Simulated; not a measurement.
Computed with DFT PBE, scalar-relativistic, plane waves, PAW, and for the lanthanide a 4f-in-core norm-conserving potential. All cells share a 770 eV cutoff and Γ-centred k meshes spaced at most about 0.3 Å⁻¹ (about 0.25 or finer for metals, 2π included). No spin polarisation in the final relaxations.

All energies are static (0 K, no zero-point motion). All come from trial cells, and lower structures may exist.

Question: Which of these relaxed structures of ErTl3Br is the lowest in energy?
A.

Space group Pm-3m (No. 221). a = 6.066 Å, b = 6.066 Å, c = 6.066 Å, α = 90.00°, β = 90.00°, γ = 90.00°
```
atom  site  symmetry       x       y       z
  Er    1a      m-3m  0.0000  0.0000  0.0000
  Tl    3d    4/mm.m  0.5000  0.0000  0.0000
  Br    1b      m-3m  0.5000  0.5000  0.5000
```

B.

Space group R-3m:H (No. 166). a = 6.521 Å, b = 6.521 Å, c = 16.339 Å, α = 90.00°, β = 90.00°, γ = 120.00°
| atom | site | symmetry | x | y | z |
| --- | --- | --- | --- | --- | --- |
| Er | 3b | -3m | 0.6667 | 0.3333 | 0.8333 |
| Tl | 9d | .2/m | 0.1667 | 0.3333 | 0.8333 |
| Br | 3a | -3m | 0.0000 | 0.0000 | 0.0000 |

C.

Space group P4/mmm (No. 123). a = 4.236 Å, b = 4.236 Å, c = 9.517 Å, α = 90.00°, β = 90.00°, γ = 90.00°
| atom | site | symmetry | x | y | z |
| --- | --- | --- | --- | --- | --- |
| Er | 1a | 4/mmm | 0.0000 | 0.0000 | 0.0000 |
| Tl | 2h | 4mm | 0.5000 | 0.5000 | 0.1699 |
| Tl | 1d | 4/mmm | 0.5000 | 0.5000 | 0.5000 |
| Br | 1b | 4/mmm | 0.0000 | 0.0000 | 0.5000 |

Answer: C. It has space group P4/mmm (No. 123); the next, B, with space group R-3m (No. 166), lies 89 meV/atom higher. Counting Er or Tl atoms around Br (for each partner element, those within 1.25 times its shortest distance or 1.15 times the sum of covalent radii, where it is the nearest in units of that sum or under 1.3; the shortest distance is added where it exceeds 1.18 times the sum of covalent radii), the lowest has Br 4 and the next has Br 6 from 3.3 Å.

These runs have no spin–orbit coupling, which can matter for Tl. A magnetic state wasn't ruled out in cells without spin, among them P4/mmm, R-3m, Pm-3m. Cells relaxed within their symmetry can be saddle points. Some types were kept out of the candidates beforehand, so the set may lack a known form.

The lanthanide is trivalent by construction, without f bands, f moments or other valences.

Run times: 3 of the runs behind this (PBE cell relaxation; inputs of 5 atoms) took 78 s to 8.4 min of wall time each, on one thread of Intel Xeon at 2.7 GHz. Launch command: `dft run input.yaml --threads 1 --pin off --max-ram 2560MiB --backend cpu --events-out ev --progress --plain --runs-dir out`. The hosts were shared with other jobs. The program was a development build.
